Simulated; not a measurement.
Space group P-3m1 (No. 164). a = 3.767 Å, b = 3.767 Å, c = 13.985 Å, α = 90.00°, β = 90.00°, γ = 120.00°
| atom | site | symmetry | x | y | z |
| --- | --- | --- | --- | --- | --- |
| Pr | 2d | 3m. | 0.3333 | 0.6667 | 0.8226 |
| Pr | 2d | 3m. | 0.3333 | 0.6667 | 0.3901 |
| Hg | 1a | -3m. | 0.0000 | 0.0000 | 0.0000 |

Equation of state of this Pr4Hg structure (not necessarily the ground state), with shape and atoms relaxed at each volume where symmetry leaves them free. It has no gap at any of these volumes. All numbers below come from DFT PBE, scalar-relativistic, plane waves, PAW, and for the lanthanide a 4f-in-core norm-conserving potential.

Cutoff 660 eV; k points 12×12×4 on the computed 5-atom cell (Γ-centred); Gaussian smearing, width 0.10 eV; no spin polarisation.

| V (Å³/atom) | E − E(largest V) (meV/atom) | P (GPa) |
| --- | --- | --- |
| 30.245 | 30.37 | 5.44 |
| 31.276 | 0.96 | 3.78 |
| 32.307 | -18.46 | 2.34 |
| 33.338 | -29.19 | 1.09 |
| 34.369 | -32.38 | 0.00 |
| 35.400 | -28.97 | -0.96 |
| 36.431 | -19.83 | -1.80 |
| 37.806 | 0.00 | -2.73 |

**Question.** Fit a third-order Birch–Murnaghan equation, E = E0 + (9V0B0/16)·[(x − 1)³B0' + (x − 1)²(6 − 4x)] with x = (V0/V)^(2/3), to E(V).

**Answer.** V0 = 34.33 Å³/atom, B0 = 34 GPa, B0' = 3.6.

Spin-orbit coupling is left out, which matters for the bands of heavy elements.

The cell was found from a structure generator's guess, not taken from experiment.

The lanthanide is trivalent by construction, without f bands, f moments or other valences.

Timing: of two of the runs behind this (PBE cell relaxation; inputs of 5 atoms), the shorter took 44 s of wall time and the longer 4 min, on one thread of Intel Xeon 6975P-C (Granite Rapids). Launch command: `dft run input.yaml --threads 1 --pin off --max-ram 2816MiB --backend cpu --events-out ev --progress --plain --runs-dir out`. The hosts were shared, and the program was a development build.
